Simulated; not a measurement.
An ordered 8-atom cell of Zn4S3O on the zincblende lattice (P-43m) at its r2SCAN geometry, run in a PAW code at 3 levels of theory. (Calculated; spin-unpolarised; the phase may be known or hypothetical.)

The r2SCAN input:
```yaml
crystal:
  lattice:
    - [5.1778052593, 0.0, 0.0]
    - [0.0, 5.1778052593, 0.0]
    - [0.0, 0.0, 5.1778052593]
  atoms:
    - { symbol: O, position: [0.0, 0.0, 0.0] }
    - { symbol: Zn, position: [0.7723734197, 0.7723734197, 0.7723734197] }
    - { symbol: S, position: [0.5, 0.5, 0.0] }
    - { symbol: Zn, position: [0.2276265803, 0.2276265803, 0.7723734197] }
    - { symbol: S, position: [0.5, 0.0, 0.5] }
    - { symbol: Zn, position: [0.2276265803, 0.7723734197, 0.2276265803] }
    - { symbol: S, position: [0.0, 0.5, 0.5] }
    - { symbol: Zn, position: [0.7723734197, 0.2276265803, 0.2276265803] }
kpoints:
  mp_grid: { grid: [6, 6, 6] }
  band_path:
    path: [[0.0, 0.0, 0.0], [0.0, 0.5, 0.0], [0.5, 0.5, 0.0], [0.5, 0.5, 0.5]]
    npoints: 1
hamiltonian:
  xc: r2scan
scf:
  occupations: { method: fixed }
  n_extra_bands: 6
output:
  forces: true
  stress: true
  eigenvalues: true
```

Main results, then, where recorded, the levels near the gap in eV from the Fermi energy (columns number the bands from 0), one row a point of the path (Γ, X, M, R):
```
Crystal: 8 atoms, lattice volume = 138.815 Å³
Symmetry: 24 space group operations
Space group: P-43m (ITA 215)
```
```
Basis set: ecut = 500 eV, 3575 PW (Γ)
k-points: 20 of 216 (time reversal used)
SCF converged after 9 iterations
Free energy (F): -16594.644526 eV
Fermi energy:    6.126794 eV
--- Forces (eV/Å), atoms counted from 1 ---
  atom   1  O       0.00000      0.00000      0.00000
  atom   2  Zn      0.00114      0.00114      0.00114
  atom   3  S       0.00000      0.00000      0.00000
  atom   4  Zn    -0.00114    -0.00114      0.00114
  atom   5  S       0.00000      0.00000      0.00000
  atom   6  Zn    -0.00114      0.00114    -0.00114
  atom   7  S       0.00000      0.00000      0.00000
  atom   8  Zn      0.00114    -0.00114    -0.00114
--- Stress (GPa, compression-positive) ---
       -0.004391       0.000000       0.000000
        0.000000      -0.004391       0.000000
        0.000000       0.000000      -0.004391
  P = ⅓ Tr σ = -0.0044 GPa (-0.044 kbar)
```
```tsv
band_32	band_33	band_34	band_35	band_36	band_37	band_38
-2.154	0.000	0.000	0.000	1.538	3.720	3.720
-1.734	-1.734	-0.848	-0.848	4.064	4.151	5.742
-1.534	-1.534	-0.754	-0.320	4.243	5.241	6.007
-0.670	-0.670	-0.291	-0.291	2.027	4.855	4.855
```

With r2SCAN the gap is 1.54 eV and direct, at Γ.

HSE06. Against the first input these blocks differ (the band path and keys that only write files left aside):
```yaml
kpoints:
  mp_grid: { grid: [4, 4, 4] }
hamiltonian:
  xc: hse06
```

```
Basis set: ecut = 420 eV, 2721 PW (Γ)
k-points: 10 of 64 (time reversal used)
Exchange kernel: α = 0.2500, screened, ω = 0.2079 Å⁻¹, Wigner–Seitz truncation, v(0) = 1045.8524 eV·Å³, q-mesh 4×4×4
hybrid outer 1: dexx = +4.821e-2 eV, tail = 1.87e-4 eV
hybrid outer 2: dexx = +4.674e-6 eV, tail = 5.62e-8 eV, Δε = 7.46e-3 eV, ΔF = 2.95e-3 eV/Å
hybrid SCF converged: 2 outer / 13 inner (+5 warm-up)
Free energy (F): -16556.253414 eV
Fermi energy:    5.624652 eV
--- Forces (eV/Å), atoms counted from 1 ---
  atom   1  O       0.00000      0.00000      0.00000
  atom   2  Zn      0.02950      0.02950      0.02950
  atom   3  S       0.00000      0.00000      0.00000
  atom   4  Zn    -0.02950    -0.02950      0.02950
  atom   5  S       0.00000      0.00000      0.00000
  atom   6  Zn    -0.02950      0.02950    -0.02950
  atom   7  S       0.00000      0.00000      0.00000
  atom   8  Zn      0.02950    -0.02950    -0.02950
--- Stress (GPa, compression-positive) ---
        1.586824       0.000000       0.000000
        0.000000       1.586824       0.000000
        0.000000       0.000000       1.586824
  P = ⅓ Tr σ = 1.5868 GPa (15.868 kbar)
```
```tsv
band_32	band_33	band_34	band_35	band_36	band_37	band_38
-2.195	0.000	0.000	0.000	2.290	4.402	4.402
-1.864	-1.864	-0.857	-0.857	4.823	4.964	6.599
-1.677	-1.677	-0.721	-0.314	5.160	6.235	6.906
-0.637	-0.637	-0.278	-0.278	2.876	5.653	5.653
```

With HSE06 the gap is 2.29 eV and direct, at Γ. With the atoms held, the mean pressure is +1.6 GPa (compression positive). (The program warns that its thresholds are loose for a hybrid's stress.)

**Question.** Another run on the same cell gave
```
Basis set: ecut = 420 eV, 2721 PW (Γ)
k-points: 10 of 64 (time reversal used)
hybrid outer 1: dexx = +6.452e-2 eV, tail = 1.82e-4 eV
hybrid outer 2: dexx = +4.392e-6 eV, tail = 7.16e-8 eV, Δε = 4.53e-3 eV, ΔF = 3.40e-3 eV/Å
hybrid SCF converged: 2 outer / 12 inner (+5 warm-up)
Free energy (F): -16557.214721 eV
Fermi energy:    5.253627 eV
--- Forces (eV/Å), atoms counted from 1 ---
  atom   1  O       0.00000      0.00000      0.00000
  atom   2  Zn      0.02513      0.02513      0.02513
  atom   3  S       0.00000      0.00000      0.00000
  atom   4  Zn    -0.02513    -0.02513      0.02513
  atom   5  S       0.00000      0.00000      0.00000
  atom   6  Zn    -0.02513      0.02513    -0.02513
  atom   7  S       0.00000      0.00000      0.00000
  atom   8  Zn      0.02513    -0.02513    -0.02513
--- Stress (GPa, compression-positive) ---
        1.353251       0.000000       0.000000
        0.000000       1.353251       0.000000
        0.000000       0.000000       1.353251
  P = ⅓ Tr σ = 1.3533 GPa (13.533 kbar)
```
```tsv
band_32	band_33	band_34	band_35	band_36	band_37	band_38
-2.218	0.000	0.000	0.000	2.957	5.101	5.101
-1.891	-1.891	-0.873	-0.873	5.533	5.677	7.321
-1.701	-1.701	-0.732	-0.327	5.877	6.969	7.638
-0.645	-0.645	-0.289	-0.289	3.568	6.360	6.360
```
Which level of theory gave it?

**Answer.** It is PBE0, judged by the exchange loop and the size of the gap (a near hybrid could fit too), on 4×4×4; the blocks that differ from the first input, but for the band path:
```yaml
kpoints:
  mp_grid: { grid: [4, 4, 4] }
hamiltonian:
  xc: pbe0
```
PBE0 gives a direct gap of 2.96 eV at Γ. With the atoms held, the mean pressure is +1.4 GPa (compression positive). The stress of a hybrid is loosely converged here.

Small level splittings and stresses of the hybrids carry the error of their coarser meshes.

Totals of different functionals can't be compared.

Wall times with 8 atoms in the input: PBE band structure, 11 s on 2 threads; r2SCAN single point, 11 s on 2 threads; r2SCAN relaxation, 20 s on 2 threads; PBE relaxation, 31 s on 2 threads; PBE0 single point, 34 s on one NVIDIA H100 GPU, with 2 threads; HSE06 single point, 36 s on one NVIDIA H100 GPU, with 2 threads. They ran on 2 threads of AMD EPYC 7R13 (Zen 3), plus one NVIDIA H100 GPU for 2 of the runs. This isn't a like-for-like benchmark. The hosts were shared, so the times are rough. The program was a development build.
